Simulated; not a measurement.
These are results of DFT PBE, scalar-relativistic, plane waves, PAW, not measurements. All cells share a 420 eV cutoff and Γ-centred k meshes spaced at most about 0.3 Å⁻¹ (about 0.25 or finer for metals, 2π included). Collinear spin in cells that started with moments and kept them past the coarse steps, no spin elsewhere.

These are static total energies at zero pressure.

Two relaxed structures of VSbS:

A. (site moments V 1.3 μB) Space group P4/mmm (No. 123), tetragonal, a = 3.284 Å, c = 5.756 Å. V is surrounded by 4 S at 2.32 Å and 2 Sb at 2.88 Å; Sb is surrounded by 2 V at 2.88 Å, 4 Sb at 3.28 Å and 8 S at 3.70 Å; around S lie 4 V at 2.32 Å, 4 S at 3.28 Å and 8 Sb at 3.70 Å.

B. (site moments V 2.0 (×2); S -0.1 (×2) μB) Space group P4/nmm (No. 129), tetragonal, a = 3.948 Å, c = 7.978 Å. V has 1 S at 2.36 Å, 4 S at 2.82 Å and 4 Sb at 3.26 Å; around Sb lie 4 Sb at 2.79 Å; around S lie 1 V at 2.36 Å and 4 V at 2.82 Å.

**Question.** Which would you expect to be lower, and how large is the difference?

**Answer.** A is lower, by 0.33 eV/atom. A has space group P4/mmm (No. 123), 20.7 Å³/atom and no gap on its mesh; B has space group P4/nmm (No. 129), 20.7 Å³/atom and no gap. Counting S or Sb atoms around V (for each partner element, those within 1.25 times its shortest distance or 1.15 times the sum of covalent radii, where it is the nearest in units of that sum or under 1.3; a plus sign parts groups by distance over the sum of covalent radii), A has V 6 and B has V 1+8. B holds Sb–Sb nets (shortest 2.79 Å); in A the shortest Sb–Sb distance is 3.28 Å, near bonding range too. Both come from invented guesses.

These runs have no spin–orbit coupling, which can matter for Sb. No Hubbard U is applied to the 3d shell of V. Another magnetic order may lie lower. Cells relaxed within their symmetry can be saddle points.

Timing: of two of the runs behind this (PBE cell relaxation; inputs of 3 to 6 atoms), the shorter needed 4.4 min of wall time and the longer 18 min, on one thread of Arm Neoverse N1. Launch command: `dft run input.yaml --threads 1 --pin off --max-ram 2560MiB --backend cpu --events-out ev --progress --plain --runs-dir out`. The hosts were shared, and the program was a development build.
